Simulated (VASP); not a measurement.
Crystal: HfTe3.

```
CELL_PARAMETERS angstrom
4.94627 0.00000 0.00000
0.00000 4.94627 0.00000
0.00000 0.00000 4.94627
ATOMIC_POSITIONS crystal
Hf 0.00000 0.00000 0.00000
Te 0.00000 0.50000 0.50000
Te 0.50000 0.00000 0.50000
Te 0.50000 0.50000 0.00000
```

The cell was built by a generator and needn't be a form met in nature.

```yaml
Program: VASP 6.6.1
Task: relaxation of cell and atoms
Functional: r2SCAN
Potentials_or_basis: VASP PAW PBE potentials, release 64 (Hf_pv, Te)
Cutoff: 600 eV
k_mesh: 4 × 4 × 4
Occupations: gaussian, width 0.1 eV
Spin: no spin polarisation
```

At the start: pressure -6.8 GPa; volume 30.25 Å³/atom.

How do energy, volume and symmetry change on relaxing?

Over 3 steps the energy falls by 95.6 meV/atom and the volume is 26.31 Å³/atom (-13.0 %); space group Pm-3m (No. 221, to 0.05 Å).

Step by step:
```tsv
step	energy change (eV)	largest force (eV/Å)	pressure (GPa)	volume (Å³)
1	0.0000	0.0000	-6.81	121.01
2	-0.3186	0.0000	4.00	99.87
3	-0.3822	0.0000	-0.02	105.25
```

Final structure:
```xyz
4
Lattice="4.7214 0.0000 0.0000 0.0000 4.7214 0.0000 0.0000 0.0000 4.7214" Properties=species:S:1:pos:R:3 pbc="T T T"
Hf    0.0000    0.0000    0.0000
Te    0.0000    2.3607    2.3607
Te    2.3607    0.0000    2.3607
Te    2.3607    2.3607    0.0000
```

Caveat: the PAW data sets were made with another functional, which shifts forces and pressure a little.

Timing: the r2SCAN cell relaxation behind this (4 atoms in its input) needed 3.9 min of wall time on one MPI rank of AMD EPYC 7R13 (Zen 3). Launch command: `mpirun -np 1 vasp_std > vasp.out`. The host was shared, so the time is rough.
